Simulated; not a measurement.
# Two states of GdSi2Ni2

```
CELL_PARAMETERS angstrom
0.00000 4.01879 0.00000
4.01879 0.00000 0.00000
2.00940 2.00940 -4.75213
ATOMIC_POSITIONS crystal
Ni 0.75000 0.25000 0.50000
Ni 0.25000 0.75000 0.50000
Si 0.37500 0.37500 0.25000
Si 0.62500 0.62500 0.75000
Gd 0.00000 0.00000 0.00000
```

The numbers come from plane-wave PAW DFT: PBE, 420 eV, 6×6×6 Γ-centred k points, fermi-dirac occupations (width 0.1 eV). Nothing was relaxed.

State A: Gd5 up (collinear spin). State B: no moments (no spin polarisation).

Q: Compare the two self-consistent states.

A: State A is lower by 1520.9 meV an atom at zero smearing; in free energy at this smearing B lies +1441.5 meV an atom from A.

```csv
state,free energy (meV/atom),largest moment in a small sphere (μB),net moment (μB/cell),gap on mesh (eV),pressure (GPa),largest force (eV/Å)
A,0.0,6.97,7.07,metal,-1.0,0.52
B,1441.5,0.00,0.00,metal,-1.5,0.48
```

Origin: a known structure type with other elements, at an estimated volume, so it need not be a known compound. Caveats: f shells without a U or exact exchange are poorly placed; open f shell without moments.

Of two timed runs behind this (inputs of 5 atoms), the shorter took 38 s of wall time and the longer 1.7 min, on one thread of Intel Xeon 6975P-C (Granite Rapids). The hosts were shared, so the times are rough. The program was a development build.
